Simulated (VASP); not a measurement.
# TiO₂: G0W0, by functional

TiO₂, R-3m (no. 166), 3 atoms in the cell.

| Functional | Quasiparticle gap on the mesh (eV) | Gap of the starting point on the mesh (eV) | Quasiparticle gap at the zone centre (eV) | Starting gap at the zone centre (eV) | Correction of the gap between the band edges on the mesh (eV) | Time (s) |
|---|---|---|---|---|---|---|
| LDA | 5.56 | 2.74 | 5.57 | 2.74 | 2.82 | 315 |
| PBE | 5.49 | 2.83 | 5.50 | 2.83 | 2.66 | 293 |
| PBEsol | 5.58 | 2.80 | 5.60 | 2.80 | 2.78 | 293 |
| r2SCAN | 5.43 | 3.22 | 5.46 | 3.23 | 2.21 | 543 |
| HSE06 | 5.84 | 4.52 | 5.88 | 4.54 | 1.32 | 3406 |

Limits: the gaps are those between levels on the mesh, so a band edge that lies off it isn't seen; an odd mesh misses the points of the zone boundary, where band edges often lie.

## Input of the first row

INCAR.step1:
```
SYSTEM = TiO2
PREC     = Accurate       ! precision mode
ENCUT    = 500            ! plane-wave cutoff, eV
ISMEAR   = 0              ! smearing method
SIGMA    = 0.05           ! smearing width, eV
LASPH    = .True.         ! aspherical terms in the spheres
LREAL    = .False.        ! projectors in reciprocal space
GGA      = CA             ! functional
ALGO     = Normal         ! electronic algorithm
EDIFF    = 1E-8           ! SCF threshold, eV
NELM     = 150            ! most SCF steps
LWAVE    = .True.         ! write WAVECAR
LCHARG   = .False.        ! write CHGCAR
KPAR     = 4             
```

INCAR.step2, as INCAR.step1 but for:
```
- ALGO = Normal
- NELM = 150
+ ALGO = Exact
+ NELM = 1
+ ISTART = 1
+ NBANDS = 260
+ LOPTICS = .True.
```

INCAR.step3, as INCAR.step2 but for:
```
- ALGO = Exact
- NELM = 1
- EDIFF = 1E-8
- LWAVE = .True.
- LOPTICS = .True.
+ ALGO = EVGW0
+ NBANDSGW = 16
+ ENCUTGW = 160
+ NOMEGA = 48
+ PRECFOCK = Fast
+ LWAVE = .False.
+ NELMGW = 1
```

KPOINTS:
```
k-points
0
Gamma
  3 3 3
```

POSCAR:
```
TiO2
1.0
    1.4973312015      0.8644845722      6.9815443949
   -1.4973312015      0.8644845722      6.9815443949
    0.0000000000     -1.7289691445      6.9815443949
Ti O
1 2
Direct
    0.0000000000      0.0000000000      0.0000000000
    0.3795330000      0.3795330000      0.3795330000
    0.6204670000      0.6204670000      0.6204670000
```

Commands (each step's output is kept before the next begins):
```
cat potpaw_LDA.64/Ti_sv_GW/POTCAR potpaw_LDA.64/O_GW/POTCAR > POTCAR
cp INCAR.step1 INCAR
mpirun -np 4 vasp_std > vasp.out
cp INCAR.step2 INCAR
mpirun -np 4 vasp_std > vasp.out
cp INCAR.step3 INCAR
mpirun -np 4 vasp_std > vasp.out
```

Changes of row 4 against the first:
```
(all steps)
- GGA = CA
+ METAGGA = R2SCAN
+ LMIXTAU = True
- cat potpaw_LDA.64/Ti_sv_GW/POTCAR potpaw_LDA.64/O_GW/POTCAR > POTCAR
+ cat potpaw_PBE.64/Ti_sv_GW/POTCAR potpaw_PBE.64/O_GW/POTCAR > POTCAR
```

VASP 6.6.1 took 315 s on 4 cores (Intel Xeon Platinum 8259CL @ 2.50GHz (Skylake/Cascade Lake)), a shared host.
